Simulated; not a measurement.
Input

```yaml
crystal:
  lattice:
    - [-1.9722386778, 2.3951462264, 1.7594966566]
    - [2.3951462264, -1.9722386778, 1.7594966566]
    - [4.0850446182, 4.0850446182, -0.9849407068]
  atoms:
    - { symbol: Yb, position: [0.0420734912, 0.9579265088, 0.0] }
    - { symbol: Yb, position: [0.7079265088, 0.2920734912, 0.5] }
hamiltonian:
  xc: pbesol
  pseudopotentials:
    kind: paw
    paw:
      Yb: "pseudopotentials/Yb.paw"
basis:
  ecutwfc: 420
  fft_grid_basis: typed
kpoints:
  mp_grid: { grid: [17, 17, 9], shift: [0, 0, 0] }
magnetization:
  spin_polarized: false
scf:
  occupations: { method: fermi_dirac, width: 0.1 }
```

and its output:

```
Warning: the record states the generating functional pbe (its physics header spells it `PBE`), which answers neither for hamiltonian.xc's functional nor for the pbesol family's — results may be inconsistent (PPs are generated against a specific XC)
band count auto-derived: 30 (N_el = 48.0; filled up to band 24; 29 by the electrons, moments and atoms)
Engine: dft, x86_64-unknown-linux-gnu
Pseudopotentials: kind: paw
Pseudopotential: Yb, paw, valence charge 24, recommended cutoff 420 eV (normal) 
Functional definition: PBEsol
  exchange = pbesol_x
  correlation = pbesol_c
Crystal: 2 atoms, lattice volume = 64.601 Å³
Basis set: ecut = 420 eV, 1273 PW (Γ)
Bands: 30, of which v1, the nominal top of the filled ones, is band 24 counted from 1 (23 counted from 0)
Symmetry: 4 space group operations
Space group: C2/c (ITA 15), of the structure as read, at distance tolerance 4.0e-5 Å
k-points: 693 of 2601
Non-local potential: Yb, projectors of the file, l = 0: 3, l = 1: 2, l = 2: 2, l = 3: 3
PAW form: soft (Blöchl's): semilocal exchange-correlation on the pseudo side does not see the compensation charge
PAW frozen core: Yb, regenerated for the run's functional, and the local potential with it (the file was generated under x = pbe(κ = 0.804, μ = 0.2195149727645171), c = pbe(β = 0.06672455060314922))
PAW one-centre angular grid: Yb, 590 points (default); XC on 64 Gauss nodes
Initial density: superposition of atomic densities (neutral atoms: chi_scale 0, normalization atom), corrected by the library's trained network
Initial wavefunctions: pseudopotential atomic-orbital guess
Functional: x = pbesol(κ = 0.804, μ = 0.12345679012345678), c = pbesol(β = 0.046)
SCF iter   1: F=—  HF=-27353.093493 eV  |F-HF|=—  |Δ(HF+E_count)|=         —  Δρ=5.81e-3  dr2=2.03e-2  ethr=1.77e-3  ⟨swp⟩=5.5  Hψ=81442  notcnv=0
SCF iter   2: F=—  HF=-27353.084996 eV  |F-HF|=—  |Δ(HF+E_count)|=   8.50e-3  Δρ=3.50e-3  dr2=7.67e-3  ethr=4.23e-5  ⟨swp⟩=2.1  Hψ=43657  notcnv=0  defer=1
SCF iter   3: F=—  HF=-27353.083808 eV  |F-HF|=—  |Δ(HF+E_count)|=   1.19e-3  Δρ=4.17e-4  dr2=1.26e-4  ethr=1.60e-5  ⟨swp⟩=1.0  Hψ=21026  notcnv=0  defer=1
SCF iter   4: F=—  HF=-27353.083931 eV  |F-HF|=—  |Δ(HF+E_count)|=   1.23e-4  Δρ=2.75e-4  dr2=5.42e-5  ethr=2.64e-7  ⟨swp⟩=2.0  Hψ=37624  notcnv=0  defer=1
SCF iter   5: F=—  HF=-27353.083914 eV  |F-HF|=—  |Δ(HF+E_count)|=   1.71e-5  Δρ=2.32e-4  dr2=4.16e-5  ethr=1.13e-7  ⟨swp⟩=2.0  Hψ=37642  notcnv=0  defer=1
SCF iter   6: F=—  HF=-27353.083914 eV  |F-HF|=—  |Δ(HF+E_count)|=   3.02e-7  Δρ=8.43e-5  dr2=4.90e-6  ethr=8.66e-8  ⟨swp⟩=2.1  Hψ=36131  notcnv=0  defer=1
SCF iter   7: F=—  HF=-27353.083913 eV  |F-HF|=—  |Δ(HF+E_count)|=   4.36e-7  Δρ=2.12e-5  dr2=2.35e-7  ethr=1.02e-8  ⟨swp⟩=1.6  Hψ=24377  notcnv=0  defer=1
SCF iter   8: F=—  HF=-27353.083913 eV  |F-HF|=—  |Δ(HF+E_count)|=   6.16e-7  Δρ=7.32e-6  dr2=2.13e-8  ethr=2.08e-10  ⟨swp⟩=4.4  Hψ=72242  notcnv=0
SCF iter   9: F=-27353.083913 eV  HF=-27353.083913 eV  |F-HF|=1.16e-10  |Δ(HF+E_count)|=   6.94e-8  Δρ=1.98e-6  dr2=1.37e-9  ethr=4.44e-11  ⟨swp⟩=4.4  Hψ=69293  notcnv=0
SCF 1 converged in 9 iterations: F = -27353.083913 eV  dr2 = 1.37e-9
SCF converged after 9 iterations
Free energy (F): -27353.083913 eV
Harris-Foulkes:  -27353.083913 eV  (|F-HF|=1.16e-10)
Internal energy: -27352.905680 eV  (E = F + TS)
E sigma→0 (E₀):  -27352.994796 eV
Entropy (-TS):   -0.178233 eV (-89.116 meV/atom)
Fermi energy:    11.864611 eV
--- Per-component energies (eV) ---
  E_band       = 53.916135
  E_kinetic    = 713.714163
  E_local      = -12118.130329  (includes V_loc(G=0)·N_el)
  E_nonlocal   = 1101.492520
  E_hartree    = 5263.912953
  E_xc         = -325.232920
  E_vxc        = -406.970479  (∫ρ·V_xc dr)
  E_paw        = -14469.064285  (= ΣΔE_a)
  E_vpaw       = 235.982704  (= ΣTr[D̂ρ^β])
  E_aug_tail   = 0.000005  (compensation charges beyond the density's cutoff)
  E_ewald      = -7521.856175
  E_core_change = 2.258388  (= ΣΔE_core)
  E_smearing   = -0.178233  (= −TS)
  E_closure    = -0.000000  (closes the sum)
  Σ components = -27353.083913   (vs F -27353.083913, Δ=0.00e0)
```

Timing: the run behind this (2 atoms in its input) took 10 s (wall time) on 2 threads of AMD EPYC 9R45 (Zen 5). The host was shared, so the time is rough. The program was a development build.
